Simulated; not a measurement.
## Structures of CsGa2: which is lowest?

Plane-wave DFT with scalar-relativistic PAW potentials, cutoff 420 eV, Γ-centred meshes chosen by cell and gap, Gaussian smearing with energies taken to zero width. Every cell was relaxed (cell and atoms) in a run of its own, within the symmetry of its start. Functional: PBE.

Relaxed structures (starts from databases or built by putting these elements on another compound's sites):
A. Fd-3m, 6 atoms in the computed cell, a = 8.946 Å; sites (symmetry × multiplicity) Cs -43m × 8, Ga .-3m × 16; start: built
B. I4/mmm, 3 atoms in the computed cell, a = 3.761 Å, c = 13.669 Å; sites (symmetry × multiplicity) Cs 4/mmm × 2, Ga 4mm × 4; start: built
C. I4/mmm, 3 atoms in the computed cell, a = 7.772 Å, c = 4.720 Å; sites (symmetry × multiplicity) Cs 4/mmm × 2, Ga -4m2 × 4; start: built

Q: Rank them by energy. Could pressure change the order?

A:
| structure | group | E − E(lowest) (meV/atom) | V (Å³/atom) | gap on mesh (eV) |
| --- | --- | --- | --- | --- |
| B | I4/mmm | 0.0 | 32.23 | 0.00 |
| A | Fd-3m | 63 | 29.83 | 0.00 |
| C | I4/mmm | 188 | 47.52 | 0.00 |

B is lowest, 63 meV/atom under A. A is denser by 2.40 Å³/atom, so pressure favours it: ΔE/ΔV, with ΔE in eV and 1 eV/Å³ = 160.2 GPa, gives about 4.2 GPa for equal enthalpy if both cells were rigid, a rough figure since the two compress differently. Other structures may lie lower than all of these, and vibrations aren't counted.

Spin-orbit coupling is left out, which matters for the bands of heavy elements.

Cost: 3 timed runs behind this (PBE cell relaxation; inputs of 3 to 6 atoms) took 49 s to 6.6 min of wall time each, on one thread of Intel Xeon Platinum 8259CL (Skylake/Cascade Lake). Launch command: `dft run input.yaml --threads 1 --pin off --max-ram 2560MiB --backend cpu --events-out ev --progress --plain --runs-dir out`. The hosts were shared, and the program was a development build.
